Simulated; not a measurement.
## Trial structure types under relaxation

Computed with an electronic-structure code, DFT r2SCAN, scalar-relativistic, plane waves, PAW. All cells share a 500 eV cutoff and Γ-centred k meshes spaced at most 0.3 Å⁻¹ (0.19 for metals, 2π included).

Each formula is placed on the named type at a guessed volume, then cell and atoms relax at zero pressure without lowering the symmetry. Keeping the type says nothing about stability against other structures or lower symmetry. Neighbours of an atom are counted within 25 % of the shortest distance of their pair. The atoms listed around a site end at a clear gap in distance instead, so their number can differ.

(1) Does As keep the dhcp type (P6_3/mmc, No. 194)?

(2) Does As keep the alpha-mercury type (R-3m, No. 166)?

(3) Does As keep the simple hexagonal type (P6/mmm, No. 191)?

Answers

(1) Yes: a = 2.909 Å, c = 10.482 Å. Around As on Wyckoff site a (2 atoms of the primitive cell) lie 6 As at 2.91 Å and 6 As at 3.11 Å; As on Wyckoff site d (2 atoms of the primitive cell) has 6 As at 2.91 Å and 6 As at 3.11 Å.

(2) No, it turns into the simple cubic structure, Pm-3m (No. 221), a = 2.704 Å. As has 6 As at 2.70 Å.

(3) Yes: a = 2.888 Å, c = 2.722 Å. As has 2 As at 2.72 Å and 6 As at 2.89 Å.

Cost: 3 timed runs behind this (r2SCAN cell relaxation) took 56 s to 6.4 min of wall time each, on one thread (processor not recorded). The program was a development build.
